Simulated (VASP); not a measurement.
# A VASP 6.6.1 single-point calculation on SnS

INCAR

```
IMIX = 1
NELM = 97
LREAL = .FALSE.
ISMEAR = -1
NBANDS = 17
LWAVE = .FALSE.
SIGMA = 0.02
PREC = Accurate
LCHARG = .FALSE.
ENCUT = 520
GGA = PE
LASPH = .TRUE.
EDIFF = 1E-7
BMIX = 0.0001
NSW = 0
AMIX = 3
IBRION = -1
ISIF = 2
```

KPOINTS

```
KPOINTS created by Atomic Simulation Environment
0
Gamma
8 8 8
0 0 0
```

POSCAR

```
Sn S
 1.0000000000000000
    -0.0399207446000000    2.8926801278999998    2.8926801278999998
     2.8926801278999998   -0.0399207446000000    2.8926801278999998
     2.8926801278999998    2.8926801278999998   -0.0399207446000000
 Sn  S
   1   1
Cartesian
  0.0000000000000000  0.0000000000000000  0.0000000000000000
  2.8727197555999999  2.8727197555999999  2.8727197555999999
```

The recommended PBE PAW datasets give the neutral cell 20 valence electrons.

Command

```
mpirun -np 1 vasp_std
```

OSZICAR

```
N       E                     dE             d eps       ncg     rms          rms(c)
DAV:   1     0.133312320307E+03    0.13331E+03   -0.99375E+03  2257   0.148E+03
DAV:   2     0.400945952328E+01   -0.12930E+03   -0.12499E+03  2380   0.356E+02
DAV:   3    -0.876602632165E+01   -0.12775E+02   -0.12673E+02  2697   0.961E+01
DAV:   4    -0.911122742805E+01   -0.34520E+00   -0.34482E+00  2789   0.165E+01
DAV:   5    -0.912172085165E+01   -0.10493E-01   -0.10493E-01  3161   0.278E+00    0.571E+00
DAV:   6    -0.282744435182E+02   -0.19153E+02   -0.10313E+02  3052   0.537E+01    0.182E+01
DAV:   7    -0.121513279657E+04   -0.11869E+04   -0.73455E+03  4245   0.359E+02    0.755E+03
DAV:   8    -0.282244076788E+05   -0.27009E+05   -0.15872E+05  3462   0.287E+03    0.226E+04
```

Standard output (part)

```
POSCAR found type information on POSCAR SnS
 POSCAR found :  2 types and       2 ions
 LDA part: xc-table for (Slater+PW92), standard interpolation
 POSCAR, INCAR and KPOINTS ok, starting setup
 WAVECAR not read
 entering main loop
|     EEEEEEE  RRRRRR   RRRRRR   OOOOOOO  RRRRRR      ###     ###     ###     |
|     E        R     R  R     R  O     O  R     R     ###     ###     ###     |
|     E        R     R  R     R  O     O  R     R     ###     ###     ###     |
|     EEEEE    RRRRRR   RRRRRR   O     O  RRRRRR       #       #       #      |
|     E        R    R   R    R   O     O  R    R      ###     ###     ###     |
|     EEEEEEE  R     R  R     R  OOOOOOO  R     R     ###     ###     ###     |
|     ERROR FEXCP: supplied Exchange-correletion table                        |
|      is too small, maximal index : 4005                                     |
|       ---->  I REFUSE TO CONTINUE WITH THIS SICK JOB ... BYE!!! <----       |
```

VASP stopped with an error.

Task: Find the fault in these files.

Result: Mixing far too strong. VASP stopped with an error.

Run time: the VASP run behind this (2 atoms in its input) lasted 23 s of wall time on one MPI rank of Intel Xeon Platinum 8488C. The host was shared, so the time is rough.
